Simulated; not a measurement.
How much do the gradients of FeP depend on the method?

Cell: a structure deposited in the COD whose atoms were relaxed with PBE, the cell held.

```cif
data_structure
_symmetry_space_group_name_H-M 'P 1'
_symmetry_Int_Tables_number 1
_cell_length_a 5.1870
_cell_length_b 3.0930
_cell_length_c 5.7930
_cell_angle_alpha 90.000
_cell_angle_beta 90.000
_cell_angle_gamma 90.000
_cell_volume 92.94
loop_
_atom_site_label
_atom_site_type_symbol
_atom_site_fract_x
_atom_site_fract_y
_atom_site_fract_z
_atom_site_occupancy
Fe1 Fe 0.00119 0.75000 0.20190 1
Fe2 Fe 0.99881 0.25000 0.79810 1
Fe3 Fe 0.49881 0.25000 0.70190 1
Fe4 Fe 0.50119 0.75000 0.29810 1
P5 P 0.80812 0.75000 0.56833 1
P6 P 0.19188 0.25000 0.43167 1
P7 P 0.69188 0.25000 0.06833 1
P8 P 0.30812 0.75000 0.93167 1
```

Atom numbers follow the list; atoms alike are taken as one site, whose name carries the number of the first.

First run. Computed with an electronic-structure code: DFT, PBE, plane waves and PAW, scalar-relativistic, collinear spin, 420 eV cutoff, Γ-centred 9×15×8 k-points, Fermi–Dirac smearing 0.05 eV. Start moments as typed (μB): 5 -5 5 -5 0 0 0 0 by atom. The program fits them to the shells of the files, so those used differ somewhat.

```json
{"site": "Fe", "atom": "1", "V_zz (10²¹ V/m²)": "3.77", "η": "0.79", "m (μB)": "0.70"}
{"site": "P", "atom": "5", "V_zz (10²¹ V/m²)": "-4.89", "η": "0.36", "m (μB)": "0.00"}
```

Second run. The same atoms and settings, except that the functional is r2SCAN and the cutoff is 500 eV.

**Question.** Given the first result, estimate the second.

**Answer.** 

```json
{"site": "Fe", "atom": "1", "V_zz": "3.74", "η": "0.82", "change of V_zz": "-0.03", "m (μB)": "1.27"}
{"site": "P", "atom": "5", "V_zz": "-4.98", "η": "0.26", "change of V_zz": "-0.09", "m (μB)": "0.00"}
```

The largest change of V_zz is on P, from -4.89 to -4.98. The whole tensor moves most on Fe, by 1.02 along its most changed direction. In per cent, |V_zz| changes by -1 on Fe, +2 on P (all sites that start above 2). The absolute magnetisation of the cell goes from 3.1 to 5.8 μB. Isomer shifts (Fe against α-Fe, from the density at the nucleus and a line fitted to measured compounds for each functional; the lines scatter by about 0.1 mm/s, so smaller changes between functionals mean little): Fe 0.34 → 0.32 mm/s.

The run finds no gap above 0.1 eV (a metal, or nearly one), so the gradients can move by 10 % or more with the k-mesh. With these PAW files V_zz is typically within 2 to 3 % of all-electron values, but misses above 10 % occur on Fe. Semilocal functionals make gaps too small and can close them, so the real compound need not be a metal. The run lost most of its start moments on Fe; a state with other moments may lie lower.
For the first run: At this cell the principal stresses reach 5 GPa in size with PBE, which can matter for small gradients. The magnetic order is the one that the run reached from its start moments, not necessarily the measured one (the real compound may not order at all).
For the second run: At this cell the principal stresses reach 5 GPa in size with r2SCAN, which can matter for small gradients. The program didn't check the stability of this electronic state in full, so a lower one may lie near. The magnetic order is the one that the run reached from its start moments, not necessarily the measured one.

Time and hardware: of two timed runs behind this (inputs of 8 atoms), the shorter took 57 s of wall time and the longer 2.5 min, on 4 threads of Intel Xeon 6975P-C (Granite Rapids). Launch command: `dft run input.yaml --threads 4 --pin off --max-ram 8192MiB --backend cpu --events-out ev --progress --plain --runs-dir out`. The hosts were shared, and the program was a development build.
